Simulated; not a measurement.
Computed with DFT PBE, scalar-relativistic, plane waves, PAW. Settings: cutoff 420 eV, Γ-centred meshes spaced at most about 0.3 Å⁻¹, and about 0.25 Å⁻¹ or finer for metals (2π included), Gaussian smearing. No spin polarisation.

Each guess is relaxed in cell and atoms at zero pressure, on a coarse mesh first where it starts far from rest and then on a converged one. The steps can't lower the symmetry of the start, but it can rise. Energies are static (0 K, no zero-point motion).

Two unrelaxed guesses for LiSb7:

A.

```
Li Sb
1.0
     7.43655    0.00000    0.00000
    -3.71827    6.44024    0.00000
     0.00000    0.00000    5.83978
Li Sb
1 7
Direct
  0.00000 0.00000 0.50000
  0.99951 0.49976 0.50000
  0.50024 0.49976 0.50000
  0.50024 0.00049 0.50000
  0.16212 0.32425 0.00000
  0.16212 0.83788 0.00000
  0.67575 0.83788 0.00000
  0.66667 0.33333 0.00000
```

B.

```
Li Sb
1.0
     5.27147    0.00000    0.00000
    -2.63573    4.56522    0.00000
     0.00000    0.00000   10.68682
Li Sb
1 7
Direct
  0.00000 0.00000 0.50000
  0.31308 0.00000 0.65908
  0.00000 0.31308 0.65908
  0.68692 0.68692 0.65908
  0.31308 0.00000 0.34092
  0.00000 0.31308 0.34092
  0.68692 0.68692 0.34092
  0.00000 0.00000 0.00000
```

**Question.** Where do they end, and which end is lower?

**Answer.** B ends lower, by 58 meV/atom. A: P-6m2 at 35.0 Å³/atom → P-6m2 at 27.2 Å³/atom; B: P-62m at 32.1 Å³/atom → P-62m at 27.8 Å³/atom. Counting Sb atoms around Li (those within 1.25 times the shortest such distance or 1.15 times the sum of covalent radii; the shortest distance is added where it is long for a bond), the end of A has Li 12 from 3.3 Å and the end of B has Li 8. The end of A holds Sb–Sb units of three or more atoms (shortest 3.04 Å); in the end of B the shortest Sb–Sb distance is 3.07 Å, near bonding range too. End of A. Conventional cell: a = 6.671 Å, c = 5.643 Å. Around Li lie 12 Sb at 3.32–3.34 Å; Sb on a site of symmetry mm2 has 2 Sb at 3.09 Å, 2 Li at 3.34 Å and 8 Sb at 3.34–3.58 Å; Sb on a second site of symmetry mm2 has 2 Sb at 3.04 Å, 2 Li at 3.32 Å and 8 Sb at 3.34–3.63 Å; 1 more site not described. End of B. Conventional cell: a = 6.413 Å, c = 6.245 Å. Around Li lie 8 Sb at 3.12–3.22 Å and 6 Sb at 3.95 Å; around Sb on a site of symmetry m lie 7 Sb at 3.07–3.28 Å, 1 Li at 3.22 Å, 1 Sb at 3.93 Å and 1 Li at 3.95 Å; Sb on a site of symmetry -62m has 2 Li at 3.12 Å, 6 Sb at 3.19 Å and 6 Sb at 3.93 Å.

Ends held by symmetry can be saddle points. Even the lowest of the cells shown lies +0.06 eV/atom against the elements. Spin–orbit coupling, which can matter for Sb, is left out. Some structure types and database cells were kept out of the candidates from the start, so a known form may be missing.
